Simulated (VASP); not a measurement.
# C3ClH3 in VASP: a series of runs

One molecule, C3ClH3, is run at these levels: RPBE+D3(BJ), optB86b-vdW; tasks: single point.

Program: VASP 6.6.1. These are calculated values, not measurements. Logs are shortened: lines on timing, memory, paths and dates and some standing lists are left out, and cuts for length are marked.

## Step 1: The structure

The cell holds a molecule in a box, 7 atoms: a = 14.544 Å, b = 15.044 Å, c = 15.544 Å, α = 90.00°, β = 90.00°, γ = 90.00°.

## Step 2: Single point, RPBE+D3(BJ)

File INCAR:

```
ALGO = Fast
EDIFF = 1E-7
ENCUT = 400
GGA = RP
ISIF = 2
ISMEAR = 0
ISYM = 0
IVDW = 12
LASPH = True
LCHARG = False
LREAL = False
LWAVE = False
NBANDS = 20
NELM = 80
PREC = Accurate
SIGMA = 0.01
```

File KPOINTS:

```
k-points
0
Gamma
  1 1 1
```

File POSCAR:

```
H3C3Cl                                  
1.0
   14.5438257926      0.0000000000      0.0000000000
    0.0000000000     15.0438257926      0.0000000000
    0.0000000000      0.0000000000     15.5438257926
  C               Cl              H             
     3     1     3
Selective dynamics
Direct
     0.5747489788000024    0.4197757299000031    0.5307713942999968   F   F   F
     0.5194940365829439    0.4759317160596336    0.5099616349806922   T   T   T
     0.4530978380196203    0.5425098189856398    0.4852682466343077   T   T   T
     0.5070640420755060    0.6450796838036741    0.4511122269732024   T   T   T
     0.6242294279020585    0.3705885341518627    0.5490070062565697   T   T   T
     0.4077176075263048    0.5598839423940642    0.5391682950567935   T   T   T
     0.4107684839035208    0.5199255523886261    0.4310079962448125   T   T   T
```

Potentials or basis: VASP PAW PBE potentials, release 64 (C, Cl, H).

Started as:

```bash
$ cat potpaw_PBE.64/C/POTCAR potpaw_PBE.64/Cl/POTCAR potpaw_PBE.64/H/POTCAR > POTCAR
$ mpirun -np 4 vasp_gam > vasp.out
```

OUTCAR:

```text
EDIFF = 1E-7
   ENCUT = 400
   GGA = RP
   ISIF = 2
   ISMEAR = 0
   ISYM = 0
   IVDW = 12
   LASPH = True
   LREAL = False
   NELM = 80
   PREC = Accurate
 IVDW          = 12

 ion  position               nearest neighbor table
   1  0.575  0.420  0.531-   5 1.07   2 1.21
   2  0.519  0.476  0.510-   1 1.21   3 1.44
   3  0.453  0.543  0.485-   7 1.10   6 1.10   2 1.44   4 1.81
   4  0.507  0.645  0.451-   3 1.81
   5  0.624  0.371  0.549-   1 1.07
   6  0.408  0.560  0.539-   3 1.10
   7  0.411  0.520  0.431-   3 1.10

IMPORTANT INFORMATION: All symmetrisations will be switched off!
NOSYMM: (Re-)initialisation of all symmetry stuff for point group C_1.

----------------------------------------------------------------------------------------

                                     Primitive cell

  volume of cell :    3400.9080

  direct lattice vectors                    reciprocal lattice vectors
    14.543825793  0.000000000  0.000000000     0.068757699  0.000000000  0.000000000
     0.000000000 15.043825793  0.000000000     0.000000000  0.066472453  0.000000000
     0.000000000  0.000000000 15.543825793     0.000000000  0.000000000  0.064334226

  length of vectors
    14.543825793 15.043825793 15.543825793     0.068757699  0.066472453  0.064334226

  position of ions in fractional coordinates (direct lattice)
     0.574748979  0.419775730  0.530771394
     0.519494037  0.475931716  0.509961635
     0.453097838  0.542509819  0.485268247
     0.507064042  0.645079684  0.451112227
     0.624229428  0.370588534  0.549007006
     0.407717608  0.559883942  0.539168295
     0.410768484  0.519925552  0.431007996

  ion indices of the primitive-cell ions
   primitive index   ion index
                 1           1
                 2           2
                 3           3
                 4           4
                 5           5
                 6           6
                 7           7

----------------------------------------------------------------------------------------

 KPOINTS: k-points

Automatic generation of k-mesh.
 Grid dimensions read from file:
 generate k-points for:    1    1    1

 Generating k-lattice:

  Cartesian coordinates                     Fractional coordinates (reciprocal lattice)
     0.068757699  0.000000000  0.000000000     1.000000000  0.000000000  0.000000000
     0.000000000  0.066472453  0.000000000     0.000000000  1.000000000  0.000000000
     0.000000000  0.000000000  0.064334226     0.000000000  0.000000000  1.000000000

  Length of vectors
     0.068757699  0.066472453  0.064334226

  Shift w.r.t. Gamma in fractional coordinates (k-lattice)
     0.000000000  0.000000000  0.000000000

 Subroutine IBZKPT returns following result:
 ===========================================

 Found      1 irreducible k-points:

 Following reciprocal coordinates:
            Coordinates               Weight
  0.000000  0.000000  0.000000      1.000000
   k-points           NKPTS =      1   k-points in BZ     NKDIM =      1   number of bands    NBANDS=     20
   number of dos      NEDOS =    301   number of ions     NIONS =      7
   total plane-waves  NPLWV = ******
   dimension x,y,z NGX =    96 NGY =   98 NGZ =  108
   dimension x,y,z NGXF=   192 NGYF=  196 NGZF=  216
   ions per type =               3   1   3
   NGX,Y,Z   is equivalent  to a cutoff of  10.97, 10.83, 11.55 a.u.
   NGXF,Y,Z  is equivalent  to a cutoff of  21.95, 21.66, 23.10 a.u.
 SYSTEM =  unknown system
   PREC   = accura    normal or accurate (medium, high low for compatibility)
   ISTART =      0    job   : 0-new  1-cont  2-samecut
   ICHARG =      2    charge: 1-file 2-atom 10-const
   ISPIN  =      1    spin polarized calculation?
   LNONCOLLINEAR =      F non collinear calculations
   LSORBIT =      F    spin-orbit coupling
   LASPH  =      T    aspherical Exc in radial PAW
   ENCUT  =  400.0 eV  29.40 Ry    5.42 a.u.  23.72 24.53 25.35*2*pi/ulx,y,z
   NELM   =     80;   NELMIN=  2; NELMDL= -5     # of ELM steps
   EDIFF  = 0.1E-06   stopping-criterion for ELM
   LREAL  =      F    real-space projection
   EDIFFG = 0.1E-05   stopping-criterion for IOM
   NSW    =      0    number of steps for IOM
   IBRION =     -1    ionic relax: 0-MD 1-quasi-New 2-CG
   NFREE  =      0    steps in history (QN), initial steepest desc. (CG)
   ISIF   =      2    stress and relaxation
   ISYM   =      0    0-nonsym 1-usesym 2-fastsym
   POTIM  = 0.5000    time-step for ionic-motion
   TEBEG  =    0.0;   TEEND  =   0.0 temperature during run
   PSTRESS=    0.0 pullay stress
   NELECT =      22.0000    total number of electrons
   NUPDOWN=      -1.0000    fix difference up-down
   EMIN   =  10.00;   EMAX   =-10.00  energy-range for DOS
   EFERMI =   0.00;   METHOD = LEGACY
   ISMEAR =     0;   SIGMA  =   0.01  broadening in eV -4-tet -1-fermi 0-gaus
   EFERMI_NEDOS =   21; number of points for ismear=-14 and -15
   IALGO  =     68    algorithm
   IMIX   =      4    mixing-type and parameters
     AMIX     =   0.40;   BMIX     =  1.00
     AMIX_MAG =   1.60;   BMIX_MAG =  1.00
  volume/ion in A,a.u.               =     485.84      3278.64
  Fermi-wavevector in a.u.,A,eV,Ry     =   0.305036  0.576434  1.265979  0.093047
  Thomas-Fermi vector in A             =   1.177685
   LORBIT       =      0    0 simple, 1 ext, 2 COOP (PROOUT), +10 PAW based schemes
   GGA     = RP    functional components
   LHFCALC =     F    Hartree Fock is set to
   AEXX    =    0.0000 exact exchange contribution
   IVDW    =    12    specifies the selected vdW correction
   LEPSILON=     F    determine dielectric tensor
   LRPA    =     F    only Hartree local field effects (RPA)
 non-spin polarized calculation
 RMM-DIIS sequential band-by-band and
 Gauss-broadening in eV      SIGMA  =   0.01
  energy-cutoff  :      400.00
  volume of cell :     3400.91
 maximum number of plane-waves:     30901
 NGX is ok and might be reduce to    96
   NGX = 47   NGY = 49   NGZ = 51

 number of electron      22.0000001 magnetization

 Free energy of the ion-electron system (eV)
  ---------------------------------------------------
  ext. energy  EPLUGINS =         0.00000000
  ---------------------------------------------------
  free energy    TOTEN  =       -37.32581679 eV

  energy without entropy =      -37.32581679  energy(sigma->0) =      -37.32581679

 E-fermi :  -6.6789     XC(G=0):  -0.4441

 val. band max:       -6.7463454030   @ k =   0.0000   0.0000   0.0000
 cond. band min:      -1.5076863852   @ k =   0.0000   0.0000   0.0000
 fundamental gap:      5.2386590179
 Fermi energy:        -6.6789368567

 k-point     1 :       0.0000    0.0000    0.0000
  band No.  band energies     occupation
      1     -21.6297      2.00000
      2     -19.0737      2.00000
      3     -17.2142      2.00000
      4     -13.3882      2.00000
      5     -11.9026      2.00000
      6     -11.6133      2.00000
[... 12 lines left out ...]
     19       0.6301      0.00000
     20       0.8217      0.00000

------------------------ aborting loop because EDIFF is reached ----------------------------------------

 Edisp (eV)   -0.72209

 E8    (eV) :    -0.3414

  FORCE on cell =-STRESS in cart. coord.  units (eV):
  Direction    XX          YY          ZZ          XY          YZ          ZX
  --------------------------------------------------------------------------------------
  -------------------------------------------------------------------------------------
  Total      -0.32703    -0.40345    -0.57173    -0.27797    -0.07733     0.10628
  in kB      -0.15406    -0.19007    -0.26935    -0.13095    -0.03643     0.05007
  external pressure =       -0.20 kB  Pullay stress =        0.00 kB

 VOLUME and BASIS-vectors are now :
 -----------------------------------------------------------------------------
  energy-cutoff  :      400.00
  volume of cell :     3400.91
      direct lattice vectors                 reciprocal lattice vectors
    14.543825793  0.000000000  0.000000000     0.068757699  0.000000000  0.000000000
     0.000000000 15.043825793  0.000000000     0.000000000  0.066472453  0.000000000
     0.000000000  0.000000000 15.543825793     0.000000000  0.000000000  0.064334226

 POSITION                                       TOTAL-FORCE (eV/Angst)
 -----------------------------------------------------------------------------------
      8.35905      6.31503      8.25022         0.207442     -0.189923      0.073051
      7.55543      7.15983      7.92675        -0.079470      0.150600     -0.056505
      6.58978      8.16142      7.54293        -0.153349      0.047576     -0.019090
      7.37465      9.70447      7.01201         0.013787     -0.031609      0.011508
      9.07868      5.57507      8.53367        -0.021782      0.000102     -0.000484
      5.92977      8.42280      8.38074         0.016650      0.012308     -0.002231
      5.97415      7.82167      6.69951         0.016722      0.010946     -0.006249
 -----------------------------------------------------------------------------------
    total drift:                                0.000081     -0.000778     -0.000212

  FREE ENERGIE OF THE ION-ELECTRON SYSTEM (eV)
  ---------------------------------------------------
  free  energy   TOTEN  =       -38.0479052438 eV

  energy  without entropy=      -38.0479052438  energy(sigma->0) =      -38.04790524
```

Run time: 50 s. Hardware: 4 MPI ranks of Intel Xeon 6975P-C (Granite Rapids), shared host; peak memory 0.65 GiB.

Results:

* Free energy: -38.0479 eV
* Largest force: 0.291 eV/Å
* Gap between the frontier levels: 5.24 eV
* Dispersion energy per atom: -0.103 eV

Forces on the atoms (eV/Å):
```
C    0.207 -0.190  0.073
C   -0.079  0.151 -0.057
C   -0.153  0.048 -0.019
Cl   0.014 -0.032  0.012
H   -0.022  0.000  0.000
H    0.017  0.012 -0.002
H    0.017  0.011 -0.006
```

Levels at points of the mesh, in eV from the valence-band top:
```tsv
k point	band 9	band 10	band 11	band 12	band 13	band 14
(0.00, 0.00, 0.00)	-0.58	-0.15	0.00	5.24	6.11	6.36
```

Caveat: the cutoff is under 1.25 times the usual one of these potentials, so pressure, stress and relaxed cells hold a basis-set (Pulay) error; the standard files for N, O and F lose accuracy on very short bonds; the PAW data sets were made with another functional, which shifts forces and pressure a little. A hybrid or GW would open this gap; RPBE tends to underestimate it.

## Step 3: Single point, optB86b-vdW

File INCAR:

```
AGGAC = 0.0
ALGO = Fast
EDIFF = 1E-7
ENCUT = 400
GGA = MK
ISIF = 2
ISMEAR = 0
ISYM = 0
LASPH = True
LCHARG = False
LREAL = False
LUSE_VDW = True
LWAVE = False
NBANDS = 20
NELM = 80
PARAM1 = 0.1234
PARAM2 = 1.0
PREC = Accurate
SIGMA = 0.01
```

KPOINTS is that of step 2.

POSCAR is that of step 2.

Potentials or basis: VASP PAW PBE potentials, release 64 (C, Cl, H).

Started as:

```bash
$ cat potpaw_PBE.64/C/POTCAR potpaw_PBE.64/Cl/POTCAR potpaw_PBE.64/H/POTCAR > POTCAR
$ mpirun -np 4 vasp_gam > vasp.out
```

Wall time 12 min (4 MPI ranks of Intel Xeon 6975P-C (Granite Rapids), shared host); peak memory 1.7 GiB.

The run converged. Its results:

```
Free energy                     : -32.2762 eV
Largest force                   : 0.099 eV/Å
Gap between the frontier levels : 5.21 eV
```

Forces on the atoms (eV/Å):
```
C   -0.044  0.075 -0.028
C    0.084 -0.049  0.019
C   -0.004 -0.029  0.012
Cl   0.026  0.015 -0.005
H    0.000 -0.022  0.008
H   -0.032  0.022  0.046
H   -0.029 -0.013 -0.052
```

Levels at points of the mesh, in eV from the valence-band top:
| k point | band 9 | band 10 | band 11 | band 12 | band 13 | band 14 |
| --- | --- | --- | --- | --- | --- | --- |
| (0.00, 0.00, 0.00) | -0.57 | -0.15 | 0.00 | 5.21 | 5.98 | 6.31 |

Caveat: the cutoff is under 1.25 times the usual one of these potentials, so pressure, stress and relaxed cells hold a basis-set (Pulay) error; the standard files for N, O and F lose accuracy on very short bonds; the PAW data sets were made with another functional, which shifts forces and pressure a little.
